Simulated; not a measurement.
Input

```yaml
crystal:
  lattice:
    - [3.4099606388, 0.0, 0.0]
    - [-1.7049803194, 2.9531125391, 0.0]
    - [0.0, 0.0, 11.1369314463]
  atoms:
    - { symbol: Tl, position: [0.0, 0.0, 0.0] }
    - { symbol: Tl, position: [0.0, 0.0, 0.5] }
    - { symbol: Tl, position: [0.3333333333, 0.6666666667, 0.25] }
    - { symbol: Tl, position: [0.6666666667, 0.3333333333, 0.75] }
hamiltonian:
  xc: blyp
  pseudopotentials:
    kind: paw
    paw:
      Tl: "pseudopotentials/Tl.paw"
basis:
  ecutwfc: 420
  fft_grid_basis: typed
kpoints:
  mp_grid: { grid: [11, 11, 3], shift: [0, 0, 0] }
magnetization:
  spin_polarized: false
scf:
  occupations: { method: fermi_dirac, width: 0.1 }
relax:
  max_steps: 60
  f_tol: 0.01
  cell: {}
```

Terminal output

```
Engine: dft, x86_64-unknown-linux-gnu
Pseudopotentials: kind: paw
Pseudopotential: Tl, paw, valence charge 13, recommended cutoff 420 eV (normal) 
Functional definition: BLYP
  parameter beta = 0.0042
  parameter a = 0.04918
  parameter b = 0.132
  parameter c = 0.2533
  parameter d = 0.349
  exchange = b88_x(beta = beta)
  correlation = lyp_c(a = a, b = b, c = c, d = d)
Crystal: 4 atoms, lattice volume = 112.149 Å³
Basis set: ecut = 420 eV, 2173 PW (Γ), exchange–correlation on 48×48×150 points (8 copies of the dense FFT grid, shifted against one another)
Bands: 32, of which v1, the nominal top of the filled ones, is band 26 counted from 1 (25 counted from 0)
Symmetry: 24 space group operations
Space group: P63/mmc (ITA 194), of the structure as read, at distance tolerance 4.8e-5 Å
k-points: 32 of 363
Non-local potential: Tl, projectors of the file, l = 0: 2, l = 1: 2, l = 2: 2, l = 3: 1
PAW form: soft (Blöchl's): semilocal exchange-correlation on the pseudo side does not see the compensation charge
PAW frozen core: Tl, regenerated for the run's functional, and the local potential with it (the file was generated under x = pbe(κ = 0.804, μ = 0.2195149727645171), c = pbe(β = 0.06672455060314922))
PAW one-centre angular grid: Tl, 590 points (default); XC on 64 Gauss nodes
Initial density: superposition of atomic densities (neutral atoms: chi_scale 0, normalization atom), corrected by the library's trained network
Initial wavefunctions: pseudopotential atomic-orbital guess
Functional: x = b88, c = lyp
SCF iter   1: F=—  HF=-45887.620274 eV  |F-HF|=—  |Δ(HF+E_count)|=         —  Δρ=4.94e-3  dr2=1.70e-2  ethr=1.77e-3  ⟨swp⟩=6.2  Hψ=4406  notcnv=0  defer=1
SCF iter   2: F=—  HF=-45887.618299 eV  |F-HF|=—  |Δ(HF+E_count)|=   1.97e-3  Δρ=2.76e-3  dr2=6.30e-3  ethr=3.27e-5  ⟨swp⟩=1.7  Hψ=1703  notcnv=0  defer=1
SCF iter   3: F=—  HF=-45887.619718 eV  |F-HF|=—  |Δ(HF+E_count)|=   1.42e-3  Δρ=6.10e-4  dr2=5.70e-4  ethr=1.21e-5  ⟨swp⟩=2.2  Hψ=1113  notcnv=0  defer=1
SCF iter   4: F=—  HF=-45887.619939 eV  |F-HF|=—  |Δ(HF+E_count)|=   2.21e-4  Δρ=1.29e-4  dr2=2.60e-5  ethr=1.10e-6  ⟨swp⟩=2.0  Hψ=1201  notcnv=0  defer=1
SCF iter   5: F=—  HF=-45887.619957 eV  |F-HF|=—  |Δ(HF+E_count)|=   1.87e-5  Δρ=3.61e-5  dr2=1.85e-6  ethr=5.00e-8  ⟨swp⟩=2.0  Hψ=1829  notcnv=0  defer=1
...
SCF iter   2: F=—  HF=-45888.177065 eV  |F-HF|=—  |Δ(HF+E_count)|=   1.52e-4  Δρ=7.52e-5  dr2=7.95e-7  ethr=6.53e-9  ⟨swp⟩=3.0  Hψ=2030  notcnv=0
SCF iter   3: F=—  HF=-45888.177119 eV  |F-HF|=—  |Δ(HF+E_count)|=   5.40e-5  Δρ=8.78e-6  dr2=2.26e-8  ethr=1.53e-9  ⟨swp⟩=2.0  Hψ=1890  notcnv=0
SCF iter   4: F=—  HF=-45888.177120 eV  |F-HF|=—  |Δ(HF+E_count)|=   4.90e-7  Δρ=5.67e-7  dr2=3.77e-10  ethr=4.35e-11  ⟨swp⟩=2.0  Hψ=1890  notcnv=0
SCF iter   5: F=—  HF=-45888.177120 eV  |F-HF|=—  |Δ(HF+E_count)|=   2.76e-9  Δρ=1.78e-7  dr2=7.10e-11  ethr=1.00e-12  ⟨swp⟩=4.2  Hψ=3690  notcnv=0
SCF iter   6: F=-45888.177120 eV  HF=-45888.177120 eV  |F-HF|=7.28e-12  |Δ(HF+E_count)|=  5.09e-11  Δρ=5.83e-8  dr2=6.13e-12  ethr=1.00e-12  ⟨swp⟩=4.0  Hψ=3023  notcnv=0
SCF 8 converged in 6 iterations: F = -45888.177120 eV  dr2 = 6.13e-12
relax step   8: F+E_penalty+E_count = -45888.17711994 eV  Δ(F+E_penalty+E_count) = -4.058e-3 eV  max|allowed force component| = 2.313e-18 eV/Å  Δτ_max = 0.0000 Å  P = +0.012 GPa  Ω = 141.473 Å³  stress off target by 2.95e-2 GPa  SCF on the basis re-selected at this cell (its energy is not comparable with the rows above)  (6 SCF iters)
basis re-selected at this cell: Δ(F+E_penalty+E_count) = -4.058e-3 eV, ΔP = +0.012 GPa vs the last step (what re-selecting the basis moved, of the pressure what is left beyond the Pulay correction that the steps carried, after the strain that the cell walked since its last selection, with what the two solves' SCF thresholds leave and, on support functions, any second-order correction that the steps lacked; it is no measure of the basis error at this ecutwfc). The dense FFT grid was sized anew with the basis: this SCF ran on 25×25×80 points, the steps before it on 24×24×75, so part of this shift can come from that change (see relax.cell in the input reference). This SCF's stress stands 2.95e-2 GPa from its target on what of the cell is left free (relax.cell.stress_tol is 5.00e-2 GPa) and its largest allowed force component is 2.31e-18 eV/Å (relax.f_tol is 1.00e-2 eV/Å): within both
SCF converged after 6 iterations
Free energy (F): -45888.177120 eV
Harris-Foulkes:  -45888.177120 eV  (|F-HF|=7.28e-12)
Internal energy: -45888.084069 eV  (E = F + TS)
E sigma→0 (E₀):  -45888.130594 eV
Entropy (-TS):   -0.093051 eV (-23.263 meV/atom)
Fermi energy:    8.145968 eV
--- Per-component energies (eV) ---
  E_band       = -81.497277
  E_kinetic    = 1327.934037
  E_local      = -3981.114028  (includes V_loc(G=0)·N_el)
  E_nonlocal   = 1261.991211
  E_hartree    = 1470.784976
  E_xc         = -910.559940
  E_vxc        = -554.081662  (∫ρ·V_xc dr)
  E_paw        = -40774.668533  (= ΣΔE_a)
  E_vpaw       = -1077.796813  (= ΣTr[D̂ρ^β])
  E_aug_tail   = 0.000120  (compensation charges beyond the density's cutoff)
  E_ewald      = -4281.873310
  E_core_change = -0.578603  (= ΣΔE_core)
  E_smearing   = -0.093051  (= −TS)
  E_closure    = 0.000000  (closes the sum)
  Σ components = -45888.177120   (vs F -45888.177120, Δ=0.00e0)
--- Forces (eV/Å), atoms counted from 1 ---
  atom   1  Tl    -0.00000000     0.00000000     0.00000000
  atom   2  Tl     0.00000000    -0.00000000     0.00000000
  atom   3  Tl     0.00000000     0.00000000    -0.00000000
  atom   4  Tl    -0.00000000    -0.00000000     0.00000000
  max |Σ_I F_I| component: 1.16e-18 eV/Å
--- Stress (GPa, compression-positive) ---
        0.029495       0.000000       0.000000
       -0.000000       0.029495      -0.000000
        0.000000      -0.000000      -0.024482
  P = ⅓ Tr σ = 0.0115 GPa (0.115 kbar)
--- Relaxed structure (7 steps of the walk, 7 accepted, 1 SCFs on fresh bases) ---
  F+E_penalty+E_count = -45888.17711994 eV   max|allowed force component| = 2.313e-18 eV/Å   (the final SCF, on the basis selected at the relaxed cell)
  cell:  # Å, volume = 141.4730 Å³
    - [3.723514959946457, -4.570648202121783e-34, -3.6315632610055586e-33]
    - [-1.8617574799732286, 3.224658546685028, 8.192020702169824e-18]
    - [-1.1860685610433675e-32, 3.089417411584681e-17, 11.782482925858188]
  atoms:
    - { symbol: Tl, position: [2.0844251550866178e-34, 6.57264579787193e-35, 1.417455566172795e-35] }
    - { symbol: Tl, position: [0.0, 7.703719777548943e-34, 0.5] }
    - { symbol: Tl, position: [0.33333333333333337, 0.6666666666666669, 0.25] }
    - { symbol: Tl, position: [0.6666666666666667, 0.33333333333333337, 0.7500000000000002] }
```

The BLYP relaxation behind this (4 atoms in its input) took 9.1 s of wall time on 2 threads (processor not recorded). The program was a development build.
